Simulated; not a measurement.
Computed with an electronic-structure code, DFT PBE, scalar-relativistic, plane waves, PAW. All cells share a 420 eV cutoff and Γ-centred k meshes spaced at most about 0.3 Å⁻¹ (about 0.25 or finer for metals, 2π included). Spin is collinear in cells that carry moments; the others ran without spin or lost their moments.

Each guess is relaxed in cell and atoms at zero pressure, on a coarse mesh first where it starts far from rest and then on a converged one. The steps can't lower the symmetry of the start, but it can rise. Energies are static (0 K, no zero-point motion).

Two unrelaxed guesses for TaGe₃Ru:

A.

```xyz
5
Lattice="4.9737 0.0000 0.0000 -2.4869 4.3074 0.0000 0.0000 0.0000 4.9535" Properties=species:S:1:pos:R:3 pbc="T T T"
Ta    0.0000    0.0000    2.4768
Ge    2.4869    0.0000    0.0000
Ge   -1.2434    2.1537    0.0000
Ge    1.2434    2.1537    0.0000
Ru    0.0000    0.0000    0.0000
```

B.

```xyz
5
Lattice="4.4197 0.0000 0.0000 0.0000 4.4197 0.0000 0.0000 0.0000 4.4197" Properties=species:S:1:pos:R:3 pbc="T T T"
Ta    0.0000    0.0000    0.0000
Ge    2.2099    0.0000    0.0000
Ge    0.0000    2.2099    0.0000
Ge    0.0000    0.0000    2.2099
Ru    2.2099    2.2099    2.2099
```

Question: Where do they end, and which end is lower?

Answer: A ends lower, by 100 meV/atom. A: P6/mmm at 21.2 Å³/atom → P6/mmm at 23.9 Å³/atom; B: Pm-3m at 17.3 Å³/atom → Pm-3m (antiperovskite type) at 24.3 Å³/atom. Counting Ge atoms around Ru and Ta (those within 1.25 times the shortest such distance or 1.15 times the sum of covalent radii; the shortest distance is added where it is long for a bond), the end of A has Ta 12 from 3.6 Å, Ru 6 and the end of B has Ta 6, Ru 12 from 3.5 Å. End of A. Conventional cell: a = 5.403 Å, c = 4.731 Å. Ta is surrounded by 2 Ru at 2.37 Å and 12 Ge at 3.59 Å; Ge is surrounded by 2 Ru at 2.70 Å and 4 Ge at 2.70 Å; Ru is surrounded by 2 Ta at 2.37 Å and 6 Ge at 2.70 Å. End of B. Conventional cell: a = 4.952 Å. Ta has 6 Ge at 2.48 Å; around Ge lie 2 Ta at 2.48 Å, 4 Ru at 3.50 Å and 8 Ge at 3.50 Å; around Ru lie 12 Ge at 3.50 Å.

Ends held by symmetry can be saddle points. Neither end is the lowest form computed: that has space group P4mm (No. 99) and lies 0.89 eV/atom below the better end. Even the lowest of the cells shown lies +1.08 eV/atom against the elements. These runs have no spin–orbit coupling, which can matter for Ta. Another magnetic order may lie lower. Some structure types and database cells were kept out of the candidates from the start, so a known form may be missing.
